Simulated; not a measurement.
# KGdS2: the cost of one run

Program: an electronic-structure code. Level of theory: reference: DFT PBE, plane waves, PAW, scalar-relativistic, collinear spin. These are calculated values, not measurements.

## (1) Starting point

Symmetry: R-3m, No. 166, trigonal system. Conventional cell: a = 4.094 Å, b = 4.094 Å, c = 22.008 Å, α = 90.00°, β = 90.00°, γ = 120.00°. K (site symmetry -3m) is surrounded by 6 S at 3.11 Å. Gd (site symmetry -3m) has 6 S at 2.88 Å as nearest neighbours. S (site symmetry 3m) has 3 Gd at 2.88 Å and 3 K at 3.11 Å as nearest neighbours.

Coordinates:

```
CELL_PARAMETERS angstrom
0.00000 2.36367 14.67183
4.09400 0.00000 0.00000
0.00000 -2.36367 7.33592
ATOMIC_POSITIONS crystal
K 0.00000 0.00000 0.00000
K 0.50000 0.50000 0.00000
Gd 0.00000 0.50000 0.50000
Gd 0.50000 0.00000 0.50000
S 0.24160 0.00000 0.24160
S 0.74160 0.50000 0.24160
S 0.25840 0.50000 0.75840
S 0.75840 0.00000 0.75840
```

## (2) The reference run

Input file input.yaml:

```yaml
crystal:
  lattice:
    - [0.0, 2.36366564, 14.67183351]
    - [4.09399999, 0.0, 0.0]
    - [0.0, -2.36366564, 7.33591675]
  atoms:
    - { symbol: K, position: [0.0, 0.0, 0.0] }
    - { symbol: K, position: [0.5, 0.5, 0.0] }
    - { symbol: Gd, position: [0.0, 0.5, 0.5], spin: 6.9 }
    - { symbol: Gd, position: [0.5, 0.0, 0.5], spin: -6.9 }
    - { symbol: S, position: [0.2416, 0.0, 0.2416] }
    - { symbol: S, position: [0.7416, 0.5, 0.2416] }
    - { symbol: S, position: [0.2584, 0.5, 0.7584] }
    - { symbol: S, position: [0.7584, 0.0, 0.7584] }
kpoints:
  mp_grid: { grid: [3, 5, 5], shift: [0, 0, 0] }
magnetization:
  spin_polarized: true
scf:
  occupations: { method: methfessel_paxton, width: 0.0405 }
hamiltonian:
  pseudopotentials: { kind: paw }
  xc: pbe
basis:
  ecutwfc: 420
output:
  forces: true
  stress: true
  eigenvalues: true
  write_density: true
  write_potential: true
  elf: true
  volumetric_format: npy
```

Started as:

```
$ dft run input.yaml --threads 1 --pin off --max-ram 2560MiB --backend cpu --events-out ev --progress --plain --runs-dir out
```

What time and memory should one allow on 1 thread of AMD EPYC 9R45 (Zen 5), shared host?

About 12 s, with a peak of 0.86 GiB.
